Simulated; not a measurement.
# Structures of ZnGaAsSe: which is lowest?

Plane-wave DFT with scalar-relativistic PAW potentials, cutoff 420 eV, Γ-centred meshes chosen by cell and gap, Gaussian smearing with energies taken to zero width. Every cell was relaxed (cell and atoms) in a run of its own, within the symmetry of its start. Functional: PBE.

Relaxed structures (starts from databases or built by putting these elements on another compound's sites):
A. P3m1, 4 atoms in the computed cell, a = 3.986 Å, c = 6.623 Å; sites (symmetry × multiplicity) Zn 3m. × 1, Ga 3m. × 1, As 3m. × 1, Se 3m. × 1; start: built
B. P4/mmm, 4 atoms in the computed cell, a = 3.798 Å, c = 5.406 Å; sites (symmetry × multiplicity) Zn 4/mmm × 1, Ga 4/mmm × 1, As 4/mmm × 1, Se 4/mmm × 1; start: built

Task: Rank them by energy. Could pressure change the order?

Result:
```tsv
structure	group	E − E(lowest) (meV/atom)	V (Å³/atom)	gap on mesh (eV)
A	P3m1	0.0	22.78	0.16
B	P4/mmm	142	19.50	0.00
```

A is lowest, 142 meV/atom under B. B is denser by 3.28 Å³/atom, so pressure favours it: ΔE/ΔV, with ΔE in eV and 1 eV/Å³ = 160.2 GPa, gives about 7 GPa for equal enthalpy if both cells were rigid, a rough figure since the two compress differently. Other structures may lie lower than all of these, and vibrations aren't counted.

Cost: of two timed runs behind this (PBE cell relaxation; inputs of 4 atoms), the shorter took 94 s of wall time and the longer 2.5 min, on one thread of Arm Neoverse V2. Launch command: `dft run input.yaml --threads 1 --pin off --max-ram 2560MiB --backend cpu --events-out ev --progress --plain --runs-dir out`. The hosts were shared, so the times are rough. The program was a development build.
